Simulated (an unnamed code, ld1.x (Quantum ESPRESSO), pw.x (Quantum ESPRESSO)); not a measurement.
## Sr: does the RRKJ potential hold in the solid?

Sr, norm-conserving RRKJ (Kleinman–Bylander form), made with ld1.x (Quantum ESPRESSO) 7.5 (PBE, scalar-relativistic). Core [Kr], reference 4d0 5s2 5p0. Waves: 5p (bound, empty): rc 3.80 bohr; 4d (bound, empty): rc 2.50 bohr; 5s (bound): rc 3.15 bohr. Local part: the s channel. Core correction: Bessel-smoothed model core inside 2.20 bohr. rho0 = 0.001.

Atomic tests: cutoffs needed: 6 Ry and 8 Ry (the cutoffs (Ry, on a coarse ladder) from which the occupation-weighted sum of valence levels, in a spherical-Bessel basis at the reference potential, stays within 10 and 1 mRy of its value at 400 Ry) The cutoffs count occupied waves only; the empty 4d level needs 15 Ry at the loose tolerance.; ghost test: no extra level below or beside the all-electron valence levels (p, d, s, f tested) (spherical-Bessel basis up to 400 Ry, 20 bohr box); largest excitation error: -68 meV (all-electron minus pseudo) for 4d1 5s0 5p0, out of 7 test configurations.

Crystal test: bcc Sr in pw.x 7.5, no spin, 10³ k-points, Fermi–Dirac smearing 0.01 Ry, cutoffs 50/200 Ry. The lattice is a test structure that the element need not adopt, and mesh and smearing are coarse.

pw.x input:

```
&control
  calculation='scf', prefix='x', pseudo_dir='./', outdir='./tmp', tstress=.true., disk_io='none'
/
&system
  ibrav=0, nat=1, ntyp=1, ecutwfc=50, ecutrho=200, nbnd=8,
  occupations='smearing', smearing='fd', degauss=0.01
/
&electrons
  conv_thr=1e-09, mixing_beta=0.4, electron_maxstep=70
/
ATOMIC_SPECIES
Sr 1.0 Sr.UPF
CELL_PARAMETERS angstrom
  -2.38968373 2.38968373 2.38968373
  2.38968373 -2.38968373 2.38968373
  2.38968373 2.38968373 -2.38968373
ATOMIC_POSITIONS crystal
Sr 0.0000 0.0000 0.0000
K_POINTS automatic
10 10 10 0 0 0
```

```bash
pw.x < Sr.scf.in > Sr.scf.out
```

Task: How does the run end?

Result: It converges; the pressure is 0.09 GPa against 0.01 GPa from all-electron LAPW.  The log shows:

```
     number of electrons       =         2.00
     number of Kohn-Sham states=            8
     kinetic-energy cutoff     =      50.0000  Ry
     charge density cutoff     =     200.0000  Ry
     scf convergence threshold =      1.0E-09
     Exchange-correlation= PBE
     number of k points=    47  Fermi-Dirac smearing, width (Ry)=  0.0100
     iteration #  1     ecut=    50.00 Ry     beta= 0.40
     total energy              =     -11.74504598 Ry
     estimated scf accuracy    <       0.00081095 Ry
     iteration #  2     ecut=    50.00 Ry     beta= 0.40
     total energy              =     -11.74528604 Ry
     estimated scf accuracy    <       0.00032144 Ry
     iteration #  3     ecut=    50.00 Ry     beta= 0.40
     total energy              =     -11.74530210 Ry
     estimated scf accuracy    <       0.00000030 Ry
     iteration #  4     ecut=    50.00 Ry     beta= 0.40
     total energy              =     -11.74530275 Ry
     estimated scf accuracy    <       0.00000016 Ry
     iteration #  5     ecut=    50.00 Ry     beta= 0.40
     total energy              =     -11.74530277 Ry
     estimated scf accuracy    <          5.2E-09 Ry
     iteration #  6     ecut=    50.00 Ry     beta= 0.40
     total energy              =     -11.74530277 Ry
     estimated scf accuracy    <          1.1E-09 Ry
     iteration #  7     ecut=    50.00 Ry     beta= 0.40
     the Fermi energy is     1.8737 ev
!    total energy              =     -11.74530277 Ry
     estimated scf accuracy    <          1.8E-11 Ry
     smearing contrib. (-TS)   =      -0.00608354 Ry
     The total energy is F=E-TS. E is the sum of the following terms:
     one-electron contribution =       1.11040909 Ry
     hartree contribution      =       0.00359163 Ry
     xc contribution           =     -11.24145903 Ry
     ewald contribution        =      -1.61176092 Ry
     convergence has been achieved in   7 iterations
          total   stress  (Ry/bohr**3)                   (kbar)     P=        0.89
     Message from routine punch:
     Nothing written, as per user request (disk_io='none')
```

Cost: one of the runs behind this needed 1.6 s (wall time) on one thread of Arm Neoverse V1. The machine was shared with other jobs, which can slow a run.
